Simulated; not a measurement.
Crystal: AsO₂, fluorite type, 3 atoms in the cell.

These are results of an electronic-structure code, r²SCAN, plane waves, PAW datasets (generated soft set 1), not measurements.

Cutoff 500 eV; k-mesh 12×12×12 Γ-centred; Fermi–Dirac smearing of 0.1 eV; no spin polarisation.

Problem. What equilibrium volume, lattice constant and bulk modulus does this give?

Solution. V₀ = 10.110 Å³/atom (a₀ = 4.950 Å), B₀ = 187 GPa, B₀′ = 4.36. The points behind the fit:

```json
{"V (Å³/atom)": "9.662", "a (Å)": "4.8762", "E − E(min) (meV/atom)": "11.50", "P (GPa)": "9.34"}
{"V (Å³/atom)": "9.977", "a (Å)": "4.9286", "E − E(min) (meV/atom)": "0.00", "P (GPa)": "2.55"}
{"V (Å³/atom)": "10.292", "a (Å)": "4.9800", "E − E(min) (meV/atom)": "0.81", "P (GPa)": "-3.21"}
{"V (Å³/atom)": "10.607", "a (Å)": "5.0303", "E − E(min) (meV/atom)": "12.05", "P (GPa)": "-8.08"}
{"V (Å³/atom)": "10.922", "a (Å)": "5.0796", "E − E(min) (meV/atom)": "32.11", "P (GPa)": "-12.21"}
```

The stress includes the program's correction for the finite plane-wave basis.

This cubic structure is a model: it isn't the usual form of the substance at ambient conditions, and such phases are metastable or hypothetical.
